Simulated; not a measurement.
**Notes on H**

```
CELL_PARAMETERS angstrom
1.06493 1.84182 -0.00618
-1.05999 1.83897 -0.00630
0.00036 -0.02333 6.81109
ATOMIC_POSITIONS crystal
H 0.02986 0.01665 0.00303
H 0.02336 0.94797 0.49431
H 0.33631 0.33854 0.75304
H 0.70220 0.65525 0.24810
```

Method: LDA, spin-orbit coupling; PAW, plane waves to 420 eV, 9×9×3 Γ-centred mesh, fermi-dirac occupations (width 0.0282 eV), atoms fixed.

The state carries no moments; the state need not be the lowest.

Forces: The largest is on H2: 0.16 eV/Å, components (0.02, -0.06, -0.14). It makes 13° with the line to a nearest neighbour, H4 at 2.02 Å, pointing towards it.
Stress: The pressure is -24.0 GPa (compression positive), so with the atoms held at these fractions the cell would first shrink. The principal stresses -26.3, -23.7, -22.0 GPa differ, so its shape would change too.
At the Fermi level: It is a metal, with about 1.2 states/eV a cell as the mean within 0.25 eV of the Fermi level, mostly H s (98 %).

Origin: a known structure type with other elements, at an estimated volume, so it need not be a known compound. Caveats: the k mesh is coarse if the cell is a metal; atoms or cell far from equilibrium.

Time and hardware: the run behind this (4 atoms in its input) took 7.2 s of wall time on 2 threads (processor not recorded). The program was a development build.
